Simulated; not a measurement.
Input

```yaml
crystal:
  lattice:
    - [5.4808881778, 0.0, 0.0]
    - [-2.7404440889, 4.7465883973, 0.0]
    - [0.0, 0.0, 8.9819958619]
  atoms:
    - { symbol: Cs, position: [0.3333333333, 0.6666666667, 0.25] }
    - { symbol: Cs, position: [0.6666666667, 0.3333333333, 0.75] }
hamiltonian:
  xc: pbe
  pseudopotentials:
    kind: paw_fr
    paw:
      Cs: "pseudopotentials/Cs.paw"
basis:
  ecutwfc: 420
  fft_grid_basis: typed
kpoints:
  mp_grid: { grid: [7, 7, 4], shift: [0, 0, 0] }
magnetization:
  noncollinear: true
  spin_orbit: true
scf:
  occupations: { method: fermi_dirac, width: 0.1 }
```

Terminal output

```
Engine: dft, x86_64-unknown-linux-gnu
Pseudopotentials: kind: paw_fr
Pseudopotential: Cs, paw_fr, valence charge 9, recommended cutoff 420 eV (normal) 
Functional definition: PBE
  parameter kappa = 0.804
  parameter beta = 0.06672455060314922
  exchange = pbe_x(kappa = kappa, mu = beta*pi^2/3)
  correlation = pbe_c(beta = beta)
non-collinear run that drives no moment, with spin-orbit: no starting moment large enough to seed its density (crystal.atoms[].spin), no starting occupations that ask for one, no magnetisation constraint and no magnetic field, so the semilocal B_xc is pinned to zero
Crystal: 2 atoms, lattice volume = 233.671 Å³
Basis set: ecut = 420 eV, 4561 PW (Γ)
Bands: 26, of which v1, the nominal top of the filled ones, is band 18 counted from 1 (17 counted from 0)
Symmetry: 24 space group operations + 24 with time reversal
Magnetic group: BNS 194.264 (UNI 1494), of the structure as read, at distance tolerance 6.2e-5 Å
k-points: 24 of 196
Projection manifold: j_resolved (fully-relativistic pseudo-atomic orbitals)
Non-local potential: Cs, projectors of the file, l = 0: 3, l = 1: 4, l = 2: 4, l = 3: 4
PAW form: soft (Blöchl's): semilocal exchange-correlation on the pseudo side does not see the compensation charge
PAW one-centre angular grid: Cs, 194 points (default); XC on 64 Gauss nodes
Initial density: superposition of atomic densities (chi_scale 0.1, normalization cell)
Initial wavefunctions: pseudopotential atomic-orbital guess
Functional: x = pbe(κ = 0.804, μ = 0.2195149727645171), c = pbe(β = 0.06672455060314922)
SCF iter   1: F=—  HF=-11350.088775 eV  |F-HF|=—  |Δ(HF+E_count)|=         —  Δρ=2.17e-3  dr2=3.89e-2  dr2_m=0.00e0 (ungated)  ethr=3.10e-3  |M|=0.00e0 ∫|m|=0.00e0 μB  |m|>n=0.0e0 m-floor=0.0e0 τ_xc=0.0e0  β_m=0.30  ⟨swp⟩=10.8  Hψ=2077  notcnv=0
spin=Noncollinear: Kerker preconditioning applied to the charge; magnetization (m_x, m_y, m_z) channels mix plain (no charge-response kernel on spin).
SCF iter   2: F=—  HF=-11350.085286 eV  |F-HF|=—  |Δ(HF+E_count)|=   3.49e-3  Δρ=1.68e-3  dr2=2.57e-2  dr2_m=0.00e0 (ungated)  ethr=2.16e-4  |M|=0.00e0 ∫|m|=0.00e0 μB  |m|>n=0.0e0 m-floor=0.0e0 τ_xc=0.0e0  β_m=0.57  ⟨swp⟩=1.4  Hψ=417  notcnv=0
SCF iter   3: F=—  HF=-11350.079231 eV  |F-HF|=—  |Δ(HF+E_count)|=   6.06e-3  Δρ=6.22e-4  dr2=2.57e-3  dr2_m=0.00e0 (ungated)  ethr=1.43e-4  |M|=0.00e0 ∫|m|=0.00e0 μB  |m|>n=0.0e0 m-floor=0.0e0 τ_xc=0.0e0  β_m=0.82  ⟨swp⟩=2.0  Hψ=456  notcnv=0
SCF iter   4: F=—  HF=-11350.079802 eV  |F-HF|=—  |Δ(HF+E_count)|=   5.72e-4  Δρ=1.20e-4  dr2=3.18e-5  dr2_m=0.00e0 (ungated)  ethr=1.43e-5  |M|=0.00e0 ∫|m|=0.00e0 μB  |m|>n=0.0e0 m-floor=0.0e0 τ_xc=0.0e0  β_m=0.82  ⟨swp⟩=2.8  Hψ=570  notcnv=0
SCF iter   5: F=—  HF=-11350.079880 eV  |F-HF|=—  |Δ(HF+E_count)|=   7.75e-5  Δρ=4.43e-5  dr2=1.09e-5  dr2_m=0.00e0 (ungated)  ethr=1.77e-7  |M|=0.00e0 ∫|m|=0.00e0 μB  |m|>n=0.0e0 m-floor=0.0e0 τ_xc=0.0e0  β_m=0.91  ⟨swp⟩=2.2  Hψ=568  notcnv=0
SCF iter   6: F=—  HF=-11350.079890 eV  |F-HF|=—  |Δ(HF+E_count)|=   9.96e-6  Δρ=1.58e-5  dr2=1.96e-6  dr2_m=0.00e0 (ungated)  ethr=6.07e-8  |M|=0.00e0 ∫|m|=0.00e0 μB  |m|>n=0.0e0 m-floor=0.0e0 τ_xc=0.0e0  β_m=0.96  ⟨swp⟩=2.0  Hψ=372  notcnv=0
SCF iter   7: F=—  HF=-11350.079891 eV  |F-HF|=—  |Δ(HF+E_count)|=   1.42e-6  Δρ=4.54e-6  dr2=1.60e-7  dr2_m=0.00e0 (ungated)  ethr=1.09e-8  |M|=0.00e0 ∫|m|=0.00e0 μB  |m|>n=0.0e0 m-floor=0.0e0 τ_xc=0.0e0  β_m=0.98  ⟨swp⟩=2.0  Hψ=368  notcnv=0
SCF iter   8: F=-11350.079891 eV  HF=-11350.079891 eV  |F-HF|=1.26e-8  |Δ(HF+E_count)|=   9.91e-8  Δρ=1.38e-6  dr2=1.22e-8  dr2_m=0.00e0 (ungated)  ethr=5.56e-10  |M|=0.00e0 ∫|m|=0.00e0 μB  |m|>n=0.0e0 m-floor=0.0e0 τ_xc=0.0e0  ⟨swp⟩=2.0  Hψ=631  notcnv=0
SCF 1 converged in 8 iterations: F = -11350.079891 eV  dr2 = 1.22e-8
SCF converged after 8 iterations
Magnetization: |M| = 0.0000 μB,  M = (+0.0000, +0.0000, +0.0000) μB
Absolute magnetization: 0.0000 μB (∫|m|)
  site 0: m = (+0.0000, +0.0000, +0.0000) μB, |m| = 0.0000 μB  (R = 2.26 Å)
  site 1: m = (+0.0000, +0.0000, +0.0000) μB, |m| = 0.0000 μB  (R = 2.26 Å)
Free energy (F): -11350.079891 eV
Harris-Foulkes:  -11350.079891 eV  (|F-HF|=1.26e-8)
Internal energy: -11350.001409 eV  (E = F + TS)
E sigma→0 (E₀):  -11350.040650 eV
Entropy (-TS):   -0.078482 eV (-39.241 meV/atom)
Fermi energy:    2.158397 eV
--- Per-component energies (eV) ---
  E_band       = -185.936150
  E_kinetic    = 281.815568
  E_local      = -794.156859  (includes V_loc(G=0)·N_el)
  E_nonlocal   = 60.277615
  E_hartree    = 278.607468
  E_xc         = -345.651658
  E_vxc        = -248.935348  (∫ρ·V_xc dr)
  E_paw        = -10141.817155  (= ΣΔE_a)
  E_vpaw       = -42.152476  (= ΣTr[D̂ρ^β])
  E_aug_tail   = -0.000003  (compensation charges beyond the density's cutoff)
  E_ewald      = -689.076385
  E_smearing   = -0.078482  (= −TS)
  E_closure    = -0.000000  (closes the sum)
  Σ components = -11350.079891   (vs F -11350.079891, Δ=0.00e0)
```

The run behind this (2 atoms in its input) took 21 s of wall time on one thread (processor not recorded). The program was a development build.
